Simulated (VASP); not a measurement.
# SnSe₂: A learned difference between two levels of theory, by structures for the difference

SnSe₂, P-3m1 (no. 164), 24 atoms in the cell. PBE with D3(BJ), delta-learned machine-learned force field; PAW potentials Sn, Se (PBE set).

| Structures for the difference | Force error with the learned difference (meV/Å) | Force error of the base level alone (meV/Å) | Time for a frame with the difference (s) | Time for a frame at the target level (s) | Time (s) |
|---|---|---|---|---|---|
| 8 | 3.4 | 161.0 | 13.7 | 52.4 | 1433 |
| 30 | 2.7 | 161.0 | 19.7 | 75.7 | 3555 |

## Input of the first row

INCAR.step1:
```
PREC = Normal ; ENCUT = 280
EDIFF = 1E-6 ; ISMEAR = 0
SIGMA = 0.05 ; ALGO = Normal
LREAL = Auto ; LASPH = T
NELM = 80 ; NELMIN = 4
LWAVE = F ; LCHARG = F
GGA = PE ; IVDW = 12
KPAR = 4 ; NCORE = 2
IBRION = 11 ; ISIF = 2
NSW = 8 ; ISYM = 0
```

INCAR.step2, as INCAR.step1 but for:
```
- GGA = PE
+ METAGGA = R2SCAN
+ LMIXTAU = T
+ VDW_S6 = 1.0
+ VDW_S8 = 0.78981345
+ VDW_A1 = 0.49484001
+ VDW_A2 = 5.73083694
```

INCAR.step3:
```
ML_LMLFF = T ; ML_MODE = select
ML_ICRITERIA = 0 ; ML_CTIFOR = 0.002
LWAVE = F ; LCHARG = F
```

INCAR.step4:
```
ML_LMLFF = T ; ML_MODE = refit
LWAVE = F ; LCHARG = F
```

INCAR.step7:
```
PREC = Normal ; ENCUT = 280
EDIFF = 1E-6 ; ISMEAR = 0
SIGMA = 0.05 ; ALGO = Normal
LREAL = Auto ; LASPH = T
NELM = 80 ; NELMIN = 4
LWAVE = F ; LCHARG = F
GGA = PE ; IVDW = 12
KPAR = 4 ; NCORE = 2
IBRION = 11 ; ISIF = 2
NSW = 8 ; ISYM = 0
ML_LMLFF = T ; ML_MODE = delta
ML_OUTPUT_MODE = 1
```

KPOINTS.step1:
```
k-points
0
Gamma
  2 2 1
```

KPOINTS.step3:
```
k-points
0
Gamma
  1 1 1
```

POSCAR.fr.step1:
```
  0.002520489421    0.999574637752    0.998320086152
  0.012110958569    0.996866123081    0.496921138235
  0.998595478727    0.486919175491    0.003827375063
  0.011314491640    0.493955463345    0.481501082989
  0.508844488861    0.994537501970    0.984570338575
  0.513541211581    0.996961305250    0.497073755092
  0.505741608925    0.494790725156    0.996864603124
  0.508436042447    0.500361453802    0.499018838410
  0.358469330843    0.167106780155    0.370797088572
  0.323365078836    0.154942258988    0.865195883538
  0.345534110249    0.666469136242    0.360340648484
  0.361307895910    0.659511586955    0.856491376832
  0.835137760829    0.156018243239    0.361610255500
  0.845479806643    0.169878680565    0.869838637915
  0.841867942985    0.657739623820    0.369150442638
  0.833837546737    0.655778278947    0.867407870097
  0.156390761743    0.314647673604    0.132885976923
  0.175492677814    0.329848648347    0.627442626285
  0.194518375542    0.842619508388    0.125909620993
  0.171601462067    0.816355186757    0.622040561973
  0.661031150754    0.331443049680    0.123963715916
  0.673676212579    0.325051196462    0.630609316854
  0.662703655539    0.821698127795    0.127647104537
  0.676609723078    0.829300832698    0.628917740737

  0.012481726125    0.978996601311    0.954745212640
  0.031804540027    0.988984714417    0.473148992473
  0.005573742466    0.484772730049    0.953081583893
  0.023862170629    0.491150784089    0.461134524659
  0.503352655345    0.985201319485    0.955500614687
  0.538219733442    0.012122219575    0.458068377164
  0.506968956338    0.477729560064    0.955611934615
  0.527416328617    0.488881023162    0.449759914259
  0.328709357343    0.136097609279    0.328725959018
  0.339554905995    0.151271454769    0.823217066717
  0.350220413675    0.661867783725    0.333166427979
  0.340610790323    0.642086293275    0.827306324715
  0.847583115536    0.161342014363    0.326801800344
  0.833643446584    0.157431859531    0.832923010002
  0.867693636188    0.663499067734    0.318716302216
  0.861998773214    0.665987845009    0.815155181995
  0.164335620444    0.312112808797    0.082812006946
  0.201030532283    0.324632699910    0.581717512249
  0.174636961198    0.793778997432    0.091279067070
  0.191248392166    0.812899628498    0.596309837164
  0.674650624473    0.322788495467    0.082166249569
  0.691459004057    0.350148499613    0.593764794787
  0.662555093584    0.816490179438    0.087124181847
  0.703119256181    0.832554676277    0.596214233193

  0.987902700734    0.943797697208    0.966307733875
  0.948570064270    0.932194732172    0.462209994688
  0.986636157319    0.423079808387    0.988907995503
  0.955610683015    0.440384293123    0.466262953795
  0.469610597447    0.923202753963    0.979732513875
  0.460549042590    0.963085390830    0.479507016083
  0.493250215877    0.438377225905    0.976582264760
  0.454279069964    0.453879128803    0.467222953310
  0.309204605951    0.116736100378    0.337356762338
  0.306756583383    0.093007947258    0.846362408405
  0.303086340250    0.636693614951    0.338065554405
  0.334364924351    0.602111519286    0.849652622828
  0.790525931872    0.111252000648    0.342012095177
  0.807540070721    0.115451217562    0.853296558956
  0.801010373710    0.601391769267    0.338854855729
  0.827913781756    0.606912033456    0.843078361124
  0.151687156072    0.266463925652    0.120940026217
  0.123541115910    0.276683893520    0.593965905631
  0.134131730977    0.773591140030    0.090304828387
  0.095708706033    0.778014106288    0.600799390984
  0.658813884652    0.274587851611    0.108856423485
  0.634340946248    0.289880347909    0.594675901487
  0.650507121785    0.762915794284    0.107030659881
  0.606710059082    0.773265827172    0.595927185434

[... 45 lines left out ...]
  0.734089710791    0.355037050653    0.081270479521
  0.745117461959    0.330499078376    0.606810679287
  0.752630351988    0.848441517069    0.080225651422
  0.721310663954    0.805566124944    0.587912610719

  0.023520685056    0.957575640116    0.972987662171
  0.061955796127    0.981233707115    0.467943962027
  0.035234838425    0.462772750160    0.971706053257
  0.064939304375    0.476038933380    0.464386698428
  0.549278453525    0.947250902737    0.962873694342
  0.563771097174    0.970582400893    0.473417607342
  0.547380424653    0.452474321920    0.969851142809
  0.578379727050    0.488707370607    0.464468674703
  0.413570865875    0.136294040529    0.339430093235
  0.371346065497    0.125190080696    0.838970960965
  0.411450122279    0.651347353150    0.330119103001
  0.354403115810    0.609279676455    0.837954694819
  0.894229257843    0.151254991315    0.338331774688
  0.879179173644    0.141347827601    0.838600700454
  0.943831876144    0.677458231184    0.320085277991
  0.874337266053    0.638540643564    0.844963795074
  0.216065145338    0.313054990259    0.111176332487
  0.226422862899    0.305786407612    0.595689582968
  0.207666192810    0.802743379253    0.097406440825
  0.214126507102    0.771374462812    0.603416308650
  0.689593473088    0.289122103309    0.103950237574
  0.735926319055    0.319449052966    0.599794067925
  0.710167427672    0.798342684740    0.105639005752
  0.732480745366    0.797912223223    0.605227337098

  0.053423978621    0.980593319765    0.967244019957
  0.074331997622    0.990883937400    0.461665396123
  0.044112165701    0.460479037600    0.956717414469
  0.032866831144    0.480264921126    0.441642952715
  0.553137804545    0.971508525129    0.970837207950
  0.554396717719    0.973222427020    0.484777974331
  0.549730281848    0.446805958583    0.985657997226
  0.550127505219    0.476921673296    0.445792525511
  0.383983631724    0.161074480552    0.325649499275
  0.397749376252    0.139253907290    0.845485273124
  0.406309949690    0.707164026800    0.321838177209
  0.405431400664    0.629125343850    0.847900130902
  0.865627360676    0.129051720054    0.332251971017
  0.906183910050    0.139952196464    0.829222264007
  0.890446941038    0.662355997145    0.321911364381
  0.865918416841    0.640690700505    0.842451615285
  0.210144039251    0.284576832787    0.101527050810
  0.241666683390    0.363830713795    0.582297916258
  0.235481894718    0.808386542431    0.089086814482
  0.216632522239    0.835981957314    0.605177488456
  0.724952153315    0.292666702340    0.110703190605
  0.741749122388    0.347212149932    0.583392579170
  0.710949465458    0.777938963078    0.099865413257
  0.722449676074    0.794629495817    0.584618815202
```

POSCAR.fr.step2:
```
  0.002520489421    0.999574637752    0.998320086152
  0.012110958569    0.996866123081    0.496921138235
  0.998595478727    0.486919175491    0.003827375063
  0.011314491640    0.493955463345    0.481501082989
  0.508844488861    0.994537501970    0.984570338575
  0.513541211581    0.996961305250    0.497073755092
  0.505741608925    0.494790725156    0.996864603124
  0.508436042447    0.500361453802    0.499018838410
  0.358469330843    0.167106780155    0.370797088572
  0.323365078836    0.154942258988    0.865195883538
  0.345534110249    0.666469136242    0.360340648484
  0.361307895910    0.659511586955    0.856491376832
  0.835137760829    0.156018243239    0.361610255500
  0.845479806643    0.169878680565    0.869838637915
  0.841867942985    0.657739623820    0.369150442638
  0.833837546737    0.655778278947    0.867407870097
  0.156390761743    0.314647673604    0.132885976923
  0.175492677814    0.329848648347    0.627442626285
  0.194518375542    0.842619508388    0.125909620993
  0.171601462067    0.816355186757    0.622040561973
  0.661031150754    0.331443049680    0.123963715916
  0.673676212579    0.325051196462    0.630609316854
  0.662703655539    0.821698127795    0.127647104537
  0.676609723078    0.829300832698    0.628917740737

  0.012481726125    0.978996601311    0.954745212640
  0.031804540027    0.988984714417    0.473148992473
  0.005573742466    0.484772730049    0.953081583893
  0.023862170629    0.491150784089    0.461134524659
  0.503352655345    0.985201319485    0.955500614687
  0.538219733442    0.012122219575    0.458068377164
  0.506968956338    0.477729560064    0.955611934615
  0.527416328617    0.488881023162    0.449759914259
  0.328709357343    0.136097609279    0.328725959018
  0.339554905995    0.151271454769    0.823217066717
  0.350220413675    0.661867783725    0.333166427979
  0.340610790323    0.642086293275    0.827306324715
  0.847583115536    0.161342014363    0.326801800344
  0.833643446584    0.157431859531    0.832923010002
  0.867693636188    0.663499067734    0.318716302216
  0.861998773214    0.665987845009    0.815155181995
  0.164335620444    0.312112808797    0.082812006946
  0.201030532283    0.324632699910    0.581717512249
  0.174636961198    0.793778997432    0.091279067070
  0.191248392166    0.812899628498    0.596309837164
  0.674650624473    0.322788495467    0.082166249569
  0.691459004057    0.350148499613    0.593764794787
  0.662555093584    0.816490179438    0.087124181847
  0.703119256181    0.832554676277    0.596214233193

  0.987902700734    0.943797697208    0.966307733875
  0.948570064270    0.932194732172    0.462209994688
  0.986636157319    0.423079808387    0.988907995503
  0.955610683015    0.440384293123    0.466262953795
  0.469610597447    0.923202753963    0.979732513875
  0.460549042590    0.963085390830    0.479507016083
  0.493250215877    0.438377225905    0.976582264760
  0.454279069964    0.453879128803    0.467222953310
  0.309204605951    0.116736100378    0.337356762338
  0.306756583383    0.093007947258    0.846362408405
  0.303086340250    0.636693614951    0.338065554405
  0.334364924351    0.602111519286    0.849652622828
  0.790525931872    0.111252000648    0.342012095177
  0.807540070721    0.115451217562    0.853296558956
  0.801010373710    0.601391769267    0.338854855729
  0.827913781756    0.606912033456    0.843078361124
  0.151687156072    0.266463925652    0.120940026217
  0.123541115910    0.276683893520    0.593965905631
  0.134131730977    0.773591140030    0.090304828387
  0.095708706033    0.778014106288    0.600799390984
  0.658813884652    0.274587851611    0.108856423485
  0.634340946248    0.289880347909    0.594675901487
  0.650507121785    0.762915794284    0.107030659881
  0.606710059082    0.773265827172    0.595927185434

[... 45 lines left out ...]
  0.734089710791    0.355037050653    0.081270479521
  0.745117461959    0.330499078376    0.606810679287
  0.752630351988    0.848441517069    0.080225651422
  0.721310663954    0.805566124944    0.587912610719

  0.023520685056    0.957575640116    0.972987662171
  0.061955796127    0.981233707115    0.467943962027
  0.035234838425    0.462772750160    0.971706053257
  0.064939304375    0.476038933380    0.464386698428
  0.549278453525    0.947250902737    0.962873694342
  0.563771097174    0.970582400893    0.473417607342
  0.547380424653    0.452474321920    0.969851142809
  0.578379727050    0.488707370607    0.464468674703
  0.413570865875    0.136294040529    0.339430093235
  0.371346065497    0.125190080696    0.838970960965
  0.411450122279    0.651347353150    0.330119103001
  0.354403115810    0.609279676455    0.837954694819
  0.894229257843    0.151254991315    0.338331774688
  0.879179173644    0.141347827601    0.838600700454
  0.943831876144    0.677458231184    0.320085277991
  0.874337266053    0.638540643564    0.844963795074
  0.216065145338    0.313054990259    0.111176332487
  0.226422862899    0.305786407612    0.595689582968
  0.207666192810    0.802743379253    0.097406440825
  0.214126507102    0.771374462812    0.603416308650
  0.689593473088    0.289122103309    0.103950237574
  0.735926319055    0.319449052966    0.599794067925
  0.710167427672    0.798342684740    0.105639005752
  0.732480745366    0.797912223223    0.605227337098

  0.053423978621    0.980593319765    0.967244019957
  0.074331997622    0.990883937400    0.461665396123
  0.044112165701    0.460479037600    0.956717414469
  0.032866831144    0.480264921126    0.441642952715
  0.553137804545    0.971508525129    0.970837207950
  0.554396717719    0.973222427020    0.484777974331
  0.549730281848    0.446805958583    0.985657997226
  0.550127505219    0.476921673296    0.445792525511
  0.383983631724    0.161074480552    0.325649499275
  0.397749376252    0.139253907290    0.845485273124
  0.406309949690    0.707164026800    0.321838177209
  0.405431400664    0.629125343850    0.847900130902
  0.865627360676    0.129051720054    0.332251971017
  0.906183910050    0.139952196464    0.829222264007
  0.890446941038    0.662355997145    0.321911364381
  0.865918416841    0.640690700505    0.842451615285
  0.210144039251    0.284576832787    0.101527050810
  0.241666683390    0.363830713795    0.582297916258
  0.235481894718    0.808386542431    0.089086814482
  0.216632522239    0.835981957314    0.605177488456
  0.724952153315    0.292666702340    0.110703190605
  0.741749122388    0.347212149932    0.583392579170
  0.710949465458    0.777938963078    0.099865413257
  0.722449676074    0.794629495817    0.584618815202
```

6 further input files aren't shown.

Commands (each step's output is kept before the next begins):
```
cat potpaw_PBE.64/Sn/POTCAR potpaw_PBE.64/Se/POTCAR > POTCAR
# POSCAR.fr: 7 further structures after the one in POSCAR, taken evenly from ML_AB
cp INCAR.step1 INCAR
cp KPOINTS.step1 KPOINTS
cp POSCAR.step1 POSCAR
mpirun -np 8 vasp_std < POSCAR.fr > vasp.out
# POSCAR.fr: 7 further structures after the one in POSCAR, taken evenly from ML_AB
cp INCAR.step2 INCAR
mpirun -np 8 vasp_std < POSCAR.fr > vasp.out
# ML_AB written from the two interactive runs: energies, forces and stresses of the target level less those of the base level
cp INCAR.step3 INCAR
cp KPOINTS.step3 KPOINTS
cp POSCAR.step3 POSCAR
mpirun -np 8 vasp_gam > vasp.out
cp ML_ABN ML_AB
cp INCAR.step4 INCAR
mpirun -np 8 vasp_gam > vasp.out
# POSCAR.test: 7 further structures after the one in POSCAR, taken evenly from XDATCAR of a force-field run
cp INCAR.step1 INCAR
cp KPOINTS.step1 KPOINTS
cp POSCAR.step5 POSCAR
mpirun -np 8 vasp_std < POSCAR.test > vasp.out
# POSCAR.test: 7 further structures after the one in POSCAR, taken evenly from XDATCAR of a force-field run
cp INCAR.step2 INCAR
mpirun -np 8 vasp_std < POSCAR.test > vasp.out
cp ML_FFN ML_FF
# POSCAR.test: 7 further structures after the one in POSCAR, taken evenly from XDATCAR of a force-field run
cp INCAR.step7 INCAR
mpirun -np 8 vasp_std < POSCAR.test > vasp.out
```

Changes of the last row against the first:
```
(steps 1 and 2)
- NSW = 8
+ NSW = 30
```

VASP 6.6.1 took 1433 s on 8 cores (AMD EPYC 7R43 (Zen 3)), a shared host.
